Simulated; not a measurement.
Two states of LiMo2F4

```yaml
crystal:
  lattice:
    - [0.00523, 3.05698, -0.06745]
    - [4.06892, -1.52130, 0.04923]
    - [-0.69448, 1.66480, -6.16797]
  atoms:
    - { symbol: Mo, position: [0.84069, 0.38177, 0.70349] }
    - { symbol: Mo, position: [0.13132, 0.61003, 0.29563] }
    - { symbol: F, position: [0.20936, 0.25215, 0.93971] }
    - { symbol: F, position: [0.81633, 0.74634, 0.03400] }
    - { symbol: F, position: [0.61311, 0.82335, 0.59640] }
    - { symbol: F, position: [0.41199, 0.24928, 0.38859] }
    - { symbol: Li, position: [0.51455, 0.06847, 0.02892] }
```

Method: PBE; PAW, plane waves to 420 eV, 6×5×3 Γ-centred mesh, tetrahedron occupations, atoms fixed.

State A: Mo1 up, Mo2 up (collinear spin). State B: Mo1 up, Mo2 down (collinear spin).

**Question.** Compare the two self-consistent states.

**Answer.** State B is lower by 53.9 meV an atom at zero smearing.

```json
{"state": "A", "free energy (meV/atom)": "53.9", "largest moment in a small sphere (μB)": "1.75", "net moment (μB/cell)": "5.94", "gap on mesh (eV)": "metal", "pressure (GPa)": "18.1", "largest force (eV/Å)": "1.53"}
{"state": "B", "free energy (meV/atom)": "0.0", "largest moment in a small sphere (μB)": "1.71", "net moment (μB/cell)": "0.10", "gap on mesh (eV)": "metal", "pressure (GPa)": "16.4", "largest force (eV/Å)": "2.23"}
```

Origin: a cell with a point defect, so it need not be a known compound. Caveats: empty levels are not fully converged; the k mesh is coarse if the cell is a metal; atoms or cell far from equilibrium; forces and stress under tetrahedra may miss the slope of the energy.

Run times: of two timed runs behind this (inputs of 7 atoms), the shorter took 46 s of wall time and the longer 53 s, on one thread (processor not recorded). The program was a development build.
